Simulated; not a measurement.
**How far is PAW off for BiSb?**

```xyz
2
Lattice="0.0000 3.1967 3.1967 3.1967 0.0000 3.1967 3.1967 3.1967 0.0000" Properties=species:S:1:pos:R:3 pbc="T T T"
Bi    0.0000    0.0000    0.0000
Sb    3.1967    3.1967    3.1967
```

Atom numbers follow the list: Bi1, Sb2.

The structure comes from a relaxation in the same program, started in the rocksalt type, and has space group Fm-3m. Whether it is a known phase or the ground state wasn't checked.

Spin–orbit coupling is left out, though it moves levels of the heavy atoms by tenths of an eV or more.

Methods: DFT, PBE, PAW with the program's default frozen-core files, scalar-relativistic; DFT, PBE, all-electron PAW with datasets made for the crystal, scalar-relativistic; DFT, PBE, all-electron LAPW, scalar-relativistic.

For PAW: a Γ-centred 10×10×10 k mesh, Fermi–Dirac smearing of 0.05 eV, cutoff 420 eV, no spin polarisation. The crystal-made all-electron datasets (AE datasets) take a cutoff of 260 eV at this cell. LAPW targets a basis error of 0.25 meV/atom. The runs share mesh, smearing and spin set-up. Plane-wave (PAW) pressures include the program's estimate of the Pulay term.

Stress and pressure are positive in compression.

Levels count from the Fermi level.

```csv
quantity,PAW,AE datasets,LAPW
pressure (GPa),0.04,0.05,0.05
highest filled level at Γ (eV),-1.389,-1.390,-1.390
lowest empty level at Γ (eV),3.231,3.230,3.230
highest filled level at K (eV),-2.475,-2.475,-2.475
lowest empty level at K (eV),3.260,3.259,3.259
```

Cost: 3 timed runs behind this (inputs of 2 atoms) needed 11 to 25 s of wall time each, on one thread (processor not recorded). The program was a development build.
